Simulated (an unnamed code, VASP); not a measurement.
This is a calculation of CuO for VASP 6.6.1.

Contents of INCAR:

```
ALGO = Normal ; EDIFF = 1E-7
ENCUT = 520 ; GGA = PE
ISIF = 2 ; ISMEAR = -1
LASPH = T ; LCHARG = T
LELF = T ; LREAL = F
LVHAR = T ; LWAVE = F
NBANDS = 16 ; NELM = 100
PREC = Accurate ; SIGMA = 0.05
```

Contents of KPOINTS:

```
k-points
0
Gamma
  10 10 10
```

Contents of POSCAR:

```
CuO
1.0
    2.5354188817      0.0000000000      0.0000000000
    0.0000000000      2.5354188817      0.0000000000
    0.0000000000      0.0000000000      2.5354188817
Cu O
1 1
Direct
    0.0000000000      0.0000000000      0.0000000000
    0.5000000000      0.5000000000      0.5000000000
```

Potentials or basis: VASP PAW PBE potentials, release 64 (Cu, O).

The run is started by

```sh
$ cat potpaw_PBE.64/Cu/POTCAR potpaw_PBE.64/O/POTCAR > POTCAR
$ mpirun -np 1 vasp_std > vasp.out
```

Question: Translate it to the unnamed code. Potentials there: all-electron LAPW, scalar-relativistic.

Answer: As run (the cutoff follows the program's own potentials):

File input.yaml:

```yaml
crystal:
  lattice:
    - [2.5354188817, 0.0, 0.0]
    - [0.0, 2.5354188817, 0.0]
    - [0.0, 0.0, 2.5354188817]
  atoms:
    - { symbol: Cu, position: [0.0, 0.0, 0.0] }
    - { symbol: O, position: [0.5, 0.5, 0.5] }
kpoints:
  mp_grid: { grid: [10, 10, 10] }
scf:
  occupations: { method: fermi_dirac, width: 0.05 }
hamiltonian:
  xc: pbe
  pseudopotentials: { kind: all_electron, lapw: { basis_error: 0.0005 } }
output:
  forces: true
  stress: true
  eigenvalues: true
```

Potentials or basis: all-electron LAPW, scalar-relativistic.

Launch:

```sh
$ dft run input.yaml --threads 1 --pin off --max-ram 3072MiB --backend cpu --events-out ev --progress --plain --runs-dir out
```

Both were run:

|  | VASP | unnamed code | unnamed code less VASP |
| --- | --- | --- | --- |
| gap on the k mesh at the Fermi level (eV) | none | none | - |
| pressure (GPa) | 26.7 | 26.4 | -0.34 |

A gap of «none» marks a metal or a gap that the smearing closes. The unnamed code ran all-electron here, so the differences hold the error of VASP's frozen core and of both bases.

Caveats: an odd number of electrons without spin polarisation forces a metal; a magnetic or distorted state may lie lower; the run has no spin polarisation; semilocal functionals often make such compounds metallic where correlation or magnetic order opens a gap, which also shifts bond lengths; so large a pressure means that the cell lies far from this level's equilibrium, or that cutoff or potentials fall short (VASP).

Run times:

- unnamed code: 6.8 s of wall time on 1 thread of an AMD EPYC 7R43 (Zen 3), started by `dft run input.yaml --threads 1 --pin off --max-ram 3072MiB --backend cpu --events-out ev --progress --plain --runs-dir out`.

Each run was timed once on a host shared with other jobs, which can slow it. A time includes anything else that the run computed. The unnamed code was a development build. These times show the scale of the cost.
